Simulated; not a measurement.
SnGeTe2 as one 4-atom ordering (R-3m) on the rocksalt lattice, relaxed with r2SCAN, was run in a PAW code under altered settings. All numbers are computed, without spin polarisation but where a row says otherwise.

```
Ge Sn Te
1.0
     2.18097    1.25918    7.14793
    -2.18097    1.25918    7.14793
     0.00000   -2.51836    7.14793
Ge Sn Te
1 1 2
Direct
  0.00000 0.00000 0.00000
  0.50000 0.50000 0.50000
  0.25579 0.25579 0.25579
  0.74421 0.74421 0.74421
```

The base run's other keys:
```yaml
kpoints:
  mp_grid: { grid: [4, 4, 4] }
hamiltonian:
  xc: hse06
scf:
  occupations: { method: fixed }
  n_extra_bands: 5
```

It takes 18 iterations with 2297 plane waves at 420 eV and 13 k points, and leaves a mean stress of -0.24 GPa. The gap over this mesh is 0.494 eV. It ran on 4 threads of Arm Neoverse N1, on a shared host.

Outcomes, with energy and stress as changes against the base:
```csv
setting,outcome,ΔF (meV/atom),Δ mean stress (GPa),gap on the mesh (eV),iterations,wall time
"PBE hybrid, exx coeff 0.3, omega 0.2078 1/Å",converged,–,-0.2,0.550,21,64 s
"PBE hybrid, exx coeff 0.5, omega 0.3 1/Å",converged,–,-0.8,0.580,23,68 s
basis.ecutwfc: 350,"converged, warned",+3.1,0.0,0.494,19,45 s
```
A dash marks a value that wasn't obtained or can't be compared. Stress is positive in compression. The base took 56 s.

- PBE hybrid, exx coeff 0.3, omega 0.2078 1/Å. That is 30 % exact exchange, screened with ω = 0.2078 1/Å, against HSE06's 25 % screened at 0.208 1/Å. The mean stress moves by -0.2 GPa and the gap on the mesh by +0.056 eV (to 0.550). Totals of different functionals aren't comparable.
- PBE hybrid, exx coeff 0.5, omega 0.3 1/Å. That is 50 % exact exchange, screened with ω = 0.3 1/Å, against HSE06's 25 % screened at 0.208 1/Å. The mean stress moves by -0.8 GPa and the gap on the mesh by +0.086 eV (to 0.580). Totals of different functionals aren't comparable.
- basis.ecutwfc: 350. 1767 plane waves in place of 2297. The free energy moves by +3.1 meV an atom, the mean stress by 0.0 GPa and the gap on the mesh by +0.001 eV (to 0.494). The basis is too small: these are errors of the cutoff. Warned: cutoff below recommended.

No spin-orbit coupling is included; it can move band edges with weight on the heavy atoms by tenths of an eV.

The program warns that its thresholds are loose for a hybrid's stress.
